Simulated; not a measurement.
All numbers below come from DFT PBE, scalar-relativistic, plane waves, PAW. Cutoff 420 eV, Γ-centred meshes of about 0.25 Å⁻¹ or finer for metals and 0.3 Å⁻¹ for insulators (2π included), Gaussian smearing. No spin polarisation.

These are static total energies at zero pressure.

Compare these two cells of LaH, each relaxed at this level.

1.

```cif
data_structure
_symmetry_space_group_name_H-M 'F-43m'
_symmetry_Int_Tables_number 216
_cell_length_a 5.5526
_cell_length_b 5.5526
_cell_length_c 5.5526
_cell_angle_alpha 90.000
_cell_angle_beta 90.000
_cell_angle_gamma 90.000
_cell_volume 171.19
loop_
_atom_site_label
_atom_site_type_symbol
_atom_site_symmetry_multiplicity
_atom_site_Wyckoff_symbol
_atom_site_fract_x
_atom_site_fract_y
_atom_site_fract_z
_atom_site_occupancy
La1 La 4 a 0.00000 0.00000 0.00000 1
H1 H 4 d 0.25000 0.25000 0.75000 1
```

2.

```cif
data_structure
_symmetry_space_group_name_H-M 'P6_3/mmc'
_symmetry_Int_Tables_number 194
_cell_length_a 3.8424
_cell_length_b 3.8424
_cell_length_c 5.9570
_cell_angle_alpha 90.000
_cell_angle_beta 90.000
_cell_angle_gamma 120.000
_cell_volume 76.17
loop_
_atom_site_label
_atom_site_type_symbol
_atom_site_symmetry_multiplicity
_atom_site_Wyckoff_symbol
_atom_site_fract_x
_atom_site_fract_y
_atom_site_fract_z
_atom_site_occupancy
La1 La 2 c 0.33333 0.66667 0.25000 1
H1 H 2 a 0.00000 0.00000 0.00000 1
```

Question: Which would you expect to be lower, and how large is the difference?

Answer: They are level within the accuracy (1 meV/atom apart, with cell 2 the lower in these runs). Cell 1 has the zinc blende type, space group F-43m (No. 216), 21.4 Å³/atom and no gap on its mesh; cell 2 has the anti-nickel arsenide type, space group P6_3/mmc (No. 194), 19.0 Å³/atom and no gap. Counting H atoms around La (those within 1.25 times the shortest such distance or 1.15 times the sum of covalent radii), cell 1 has La 4 and cell 2 has La 6. Both come from trial cells of a structure search, whose lowest cell (rock salt type, Fm-3m, 18.2 Å³/atom) lies 95 meV/atom below the lower of the two.

The k mesh leaves some 4 meV/atom of noise in the energy of each metallic cell. With hydrogen, zero-point motion can shift such differences by 10 meV/atom or more. With atoms moved at random, cell 2 came back. Cell 1 had no clear such test and can be a saddle point. Some structure types and database cells were kept out of the candidates from the start, so a known form may be missing.

Timing: 3 of the runs behind this (PBE cell relaxation; inputs of 2 to 4 atoms) needed 13 to 26 s of wall time each, on one thread of Arm Neoverse V1. Launch command: `dft run input.yaml --threads 1 --pin off --max-ram 2560MiB --backend cpu --events-out ev --progress --plain --runs-dir out`. The hosts were shared with other jobs. The program was a development build.
